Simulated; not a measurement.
A trial form of Ga₂FeN₂

All numbers below come from DFT PBE, scalar-relativistic, plane waves, PAW. Cutoff 420 eV, Gaussian smearing, Γ-centred meshes. Cell and atoms relax first on a coarse mesh, the cell is then made exact in the group found at 0.06 to 0.08 Å, and last on a converged mesh; the steps can't lower the symmetry of their start. Collinear spin, starting moments Fe 4.0 μB.

The guess for Ga₂FeN₂ was proposed by analogy with related compounds (P-3m1, No. 164). Its size is a guess.

```
Ga Fe N
1.0
     3.40000    0.00000    0.00000
    -1.70000    2.94449    0.00000
     0.00000    0.00000    6.54000
Ga Fe N
2 1 2
Direct
  0.33333 0.66667 0.61000
  0.66667 0.33333 0.39000
  0.00000 0.00000 0.00000
  0.66667 0.33333 0.80000
  0.33333 0.66667 0.20000
```

Formation energies are uncorrected and refer to the elements' standard structures at the same level (N₂ as a molecule).

Question: What does it relax into?

Answer: The symmetry stays P-3m1 (No. 164). The volume per atom shrinks by 11.3 %, from 13.1 to 11.6 Å³. The shortest distance goes from 2.32 Å (Ga–N) to 2.06 Å (Ga–N). The ratio c/a of the conventional cell changes by a factor of 1.25. Conventional cell: a = 3.033 Å, c = 7.283 Å. Around Ga lie 3 N at 2.06 Å; around Fe lie 6 N at 2.21 Å; around N lie 3 Ga at 2.06 Å and 3 Fe at 2.21 Å.

Space group P-3m1 (No. 164). a = 3.033 Å, b = 3.033 Å, c = 7.283 Å, α = 90.00°, β = 90.00°, γ = 120.00°
```csv
atom,site,symmetry,x,y,z
Ga,2d,3m.,0.3333,0.6667,0.6666
Fe,1a,-3m.,0.0000,0.0000,0.0000
N,2d,3m.,0.6667,0.3333,0.8148
```

Question: Give its energy and gap.

Answer: The formation energy is +0.28 eV/atom and the gap on the 12×12×4 mesh of the 5-atom cell is 0 eV (a metal). The net moment per atom is 0.76 μB and the moment by site is Fe 3.2; N 0.2 (×2) μB.

It can't be a ground state, since the elements alone are lower.

The last run used collinear spin and Gaussian smearing of 0.10 eV. The magnetic state reached may not be the lowest. Symmetry constrained the relaxation, so the result can be a saddle point. Another cell of the same search, in P4/mmm, lies 196 meV/atom lower, so this cell isn't the stable form at this level. Site moments count only spheres around the atoms; the net moment includes the space between them.

Timing: 3 of the runs behind this (PBE cell relaxation; inputs of 5 atoms) took 69 s to 5.7 min of wall time each, on one thread of Intel Xeon at 2.5 GHz (Skylake/Cascade Lake). Launch command: `dft run input.yaml --threads 1 --pin off --max-ram 2560MiB --backend cpu --events-out ev --progress --plain --runs-dir out`. The hosts were shared, so the times are rough. The program was a development build.
